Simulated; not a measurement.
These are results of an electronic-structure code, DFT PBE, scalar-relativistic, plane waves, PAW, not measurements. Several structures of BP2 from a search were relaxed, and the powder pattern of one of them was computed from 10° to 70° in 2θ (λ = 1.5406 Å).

Cu Kα1 powder pattern (kinematic, no thermal factors).
```csv
2θ (°),relative intensity
28.18,51
31.46,6
32.88,100
36.84,54
42.74,35
47.87,5
50.04,29
56.02,41
56.92,3
58.41,16
63.87,25
66.50,11
67.73,21
68.94,8
69.22,2
```

**Question.** Which structure gives it?
1. Space group P-3m1 (No. 164), trigonal, a = 3.281 Å, c = 9.493 Å. B has 4 P at 1.98 Å; P on its first site is surrounded by 1 B at 1.98 Å and 3 P at 2.22 Å; around P on its second site lie 3 B at 1.98 Å.
2. Space group P-1 (No. 2), triclinic, a = 3.274 Å, b = 5.009 Å, c = 5.500 Å, α = 74.8°, β = 89.3°, γ = 74.5°. B has 1 B at 1.74 Å and 3 P at 1.97–1.99 Å; P on its first site is surrounded by 1 B at 1.98 Å, 1 P at 2.18 Å and 1 P at 2.37 Å; P on its second site is surrounded by 2 B at 1.97–1.99 Å, 1 P at 2.20 Å and 1 P at 2.37 Å.
3. Space group P3m1 (No. 156), trigonal, a = 3.263 Å, c = 8.869 Å. B on its first site has 4 P at 1.98–1.99 Å; B on its second site has 4 P at 1.98–1.99 Å; around P on its first site lie 1 B at 1.98 Å and 3 P at 2.23 Å; 3 more sites not described.

**Answer.** 1. Its strongest line, at 2θ = 32.88°, has d = λ/(2 sin θ) = 2.722 Å and is the (1 0 1) reflection of the conventional P-3m1 cell with a = 3.281 Å, c = 9.493 Å. The others have their strongest lines at 29.6° (P-1); 37.7° (P3m1). In energy it lies 153 meV/atom above the lowest of those shown.

These are computed cells and needn't be stable.

Time and hardware: 3 of the runs behind this (PBE cell relaxation; inputs of 6 atoms) took 39 s to 2.8 min of wall time each, on one thread of Intel Xeon at 2.7 GHz. Launch command: `dft run input.yaml --threads 1 --pin off --max-ram 2560MiB --backend cpu --events-out ev --progress --plain --runs-dir out`. The hosts were shared with other jobs. The program was a development build.
